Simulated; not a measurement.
What DFT gives for KI$_{3}$

```
K I
1.0
     3.82178    6.61952    0.00000
    -3.82178    6.61952    0.00000
     0.00000   -4.41301    7.11901
K I
2 6
Direct
  0.18200 0.18200 0.54600
  0.81800 0.81800 0.45400
  0.42200 0.07850 0.24150
  0.74100 0.42200 0.24150
  0.07850 0.74100 0.24150
  0.57800 0.92150 0.75850
  0.25900 0.57800 0.75850
  0.92150 0.25900 0.75850
```

Single point with r2SCAN, no spin polarisation. Cutoff 500 eV, PAW datasets, 6×6×6 Γ-centred k mesh, fermi-dirac filling (width 0.1 eV).

(1) What do density and ELF say about some of the short contacts?

(2) Is the cell too large or too small?

(3) Where is the largest force?

(4) How is the charge shared?

(5) Is there a gap?

Origin: a known structure type with other elements, at an estimated volume, so it need not be a known compound. Caveats: many states at the Fermi level without spin polarisation, so a magnetic state may lie lower; the Fermi level lies in a narrow band between gaps, which spin or distortion may split; atoms or cell far from equilibrium.

## Answers

(1) K–I at 2.93 Å: least valence density 0.19 e/Å³ and ELF 0.10 there. Both are smooth PAW fields, read partly inside the augmentation spheres.

(2) The pressure is 2.9 GPa (compression positive), so with the atoms held at these fractions the cell would first expand; the forces are large, so a full relaxation may end otherwise. The principal stresses 2.1, 3.3, 3.3 GPa differ, so its shape would change too.

(3) The largest is on K1 (and as large on other atoms): 1.88 eV/Å, components (0.00, 0.00, -1.88). It makes 121° with the line to a nearest neighbour, I6 at 2.93 Å.

(4) Bader charges in e: K +0.74, I -0.25. In the mean K gives up most and I takes most.

(5) It is a metal, with about 21 states/eV a cell as the mean within 0.25 eV of the Fermi level, mostly I p (99 %).

The run behind this (8 atoms in its input) took 2.3 min of wall time on one thread (processor not recorded). The program was a development build.
